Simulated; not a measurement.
## Two states of CaCuPdF6

```xyz
9
Lattice="2.8352 4.7428 0.0013 -2.8200 4.7340 0.0128 -2.8358 1.5827 5.1957" Properties=species:S:1:pos:R:3 pbc="T T T"
Ca   -0.0001    3.1903    2.5737
F    -3.8977    6.4009    4.1103
F    -1.0544    7.7717    4.1159
F    -0.7862    4.7902    4.1214
F     1.0415    4.6712    1.1023
F    -1.9381    3.2672    1.0792
F    -2.0804    6.2631    1.0571
Pd   -2.6984    4.7849    0.1150
Cu    0.1286    6.1930    0.9773
```

Method: PBE, with U_eff = 6.71 eV on Cu d, U_eff = 2.43 eV on Pd d (all-electron-ortho-atomic projectors); PAW, plane waves to 420 eV, 4×5×4 (shifted by 0, 0.5, 0 steps) mesh, fermi-dirac occupations (width 0.1 eV), atoms fixed.

State A: no moments (no spin polarisation). State B: Pd8 up (collinear spin).

Task: Which state is lower, and how do they differ?

Result: State B is lower by 40.4 meV an atom at zero smearing; in free energy at this smearing B lies -32.5 meV an atom from A.

```
state  free energy (meV/atom)  largest moment in a small sphere (μB)  net moment (μB/cell)  gap on mesh (eV)  pressure (GPa)  largest force (eV/Å)
    A                    32.5                                   0.00                  0.00             metal             2.8                  5.73
    B                     0.0                                   0.57                  1.00              0.56             2.7                  5.74
```

Origin: a cell with a point defect, so it need not be a known compound. Caveats: an odd or shifted mesh can miss the band edges, so this level's true gap may be smaller; atoms or cell far from equilibrium; odd electron count without spin polarisation, so a magnetic state may lie lower; the Fermi level lies in a narrow band between gaps, which spin or distortion may split; the k mesh is coarse if the cell is a metal.

Cost: of two timed runs behind this (inputs of 9 atoms), the shorter took 62 s of wall time and the longer 82 s, on 2 threads (processor not recorded). The program was a development build.
